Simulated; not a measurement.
Not every guess gives a structure. This one for AlPd₂ was tried:

Recipe of this trial structure of AlPd₂: random cell by space group and Wyckoff sites (P6/mmm, No. 191). Lengths were set from tabulated atomic sizes, so they are only a guess.

```
Al Pd
1.0
     4.31753    0.00000    0.00000
    -2.15876    3.73909    0.00000
     0.00000    0.00000    6.03632
Al Pd
1 2
Direct
  0.00000 0.00000 0.50000
  0.00000 0.00000 0.71180
  0.00000 0.00000 0.28820
```

Computed with an electronic-structure code, DFT PBE, scalar-relativistic, plane waves, PAW.

Input of a coarse relaxation:

```yaml
crystal:
  lattice:
    - [4.31752952, 0.0, 0.0]
    - [-2.15876476, 3.73909025, 0.0]
    - [0.0, 0.0, 6.03631672]
  atoms:
    - { symbol: Al, position: [0.0, 0.0, 0.5] }
    - { symbol: Pd, position: [0.0, 0.0, 0.71179705] }
    - { symbol: Pd, position: [0.0, 0.0, 0.28820295] }
basis:
  ecutwfc: 420
kpoints:
  mp_grid: { grid: [6, 6, 4] }
hamiltonian:
  xc: pbe
scf:
  occupations: { method: gaussian, width: 0.1 }
  lower_state_search: "off"
output:
  forces: true
  stress: true
  eigenvalues: true
relax:
  adjacent_minimum: "off"
  f_tol: 0.04
  max_steps: 70
  cell: { stress_tol: 0.4 }
```

```bash
dft run input.yaml --threads 1 --pin off --max-ram 2560MiB --backend cpu --events-out ev --progress --plain --runs-dir out
```

Last lines of the log:

```
SCF iter   3: F=—  HF=-14423.241618 eV  |F-HF|=—  |Δ(HF+E_count)|=    3.48e0  Δρ=2.15e-2  dr2=5.09e-1  ethr=1.77e-3  ⟨swp⟩=4.6  Hψ=1617  notcnv=0  defer=4
SCF iter   4: F=—  HF=-14423.118971 eV  |F-HF|=—  |Δ(HF+E_count)|=   1.23e-1  Δρ=4.39e-3  dr2=2.76e-2  ethr=1.30e-3  ⟨swp⟩=2.9  Hψ=1044  notcnv=0  defer=5
SCF iter   5: F=—  HF=-14423.116360 eV  |F-HF|=—  |Δ(HF+E_count)|=   2.61e-3  Δρ=1.24e-3  dr2=3.25e-3  ethr=7.07e-5  ⟨swp⟩=3.0  Hψ=1144  notcnv=0  defer=5
SCF iter   6: F=—  HF=-14423.117229 eV  |F-HF|=—  |Δ(HF+E_count)|=   8.69e-4  Δρ=4.82e-4  dr2=3.17e-4  ethr=8.33e-6  ⟨swp⟩=2.1  Hψ=762  notcnv=0  defer=5
SCF iter   7: F=—  HF=-14423.117392 eV  |F-HF|=—  |Δ(HF+E_count)|=   1.62e-4  Δρ=1.04e-4  dr2=1.21e-5  ethr=8.12e-7  ⟨swp⟩=3.1  Hψ=959  notcnv=0  defer=5
SCF iter   8: F=—  HF=-14423.117658 eV  |F-HF|=—  |Δ(HF+E_count)|=   2.67e-4  Δρ=2.38e-5  dr2=9.40e-7  ethr=3.10e-8  ⟨swp⟩=2.4  Hψ=822  notcnv=0  defer=5
SCF iter   9: F=-14423.117659 eV  HF=-14423.117659 eV  |F-HF|=5.01e-9  |Δ(HF+E_count)|=   9.74e-7  Δρ=4.18e-6  dr2=1.27e-8  ethr=2.56e-10  ⟨swp⟩=10.8  Hψ=2944  notcnv=0
Error: refused after 9 iterations: one_centre_occupation = 2.83e0 (threshold 2.00e0); read on the Al atom at site 0 (counted from 0), in its partial waves of l = 2. The loop had accepted its state. The figure is how many electrons the atom's PAW partial-wave expansion lays in one spin orbital inside
```

Q: What happened?

A: The SCF loop converged, but the program refused the state. The PAW expansion on Al put 2.83 electrons into one spin orbital, where the Pauli principle allows one. The run has most likely filled a ghost state of the dataset, or the PAW spheres overlap too strongly; at the start of this run the shortest distance is 1.28 Å. No property of the compound can be read from it.

The run took 3.7 s on 1 thread of Intel(R) Xeon(R) Platinum 8259CL CPU @ 2.50GHz (Skylake/Cascade Lake), on a shared host, peak memory 0.37 GiB.
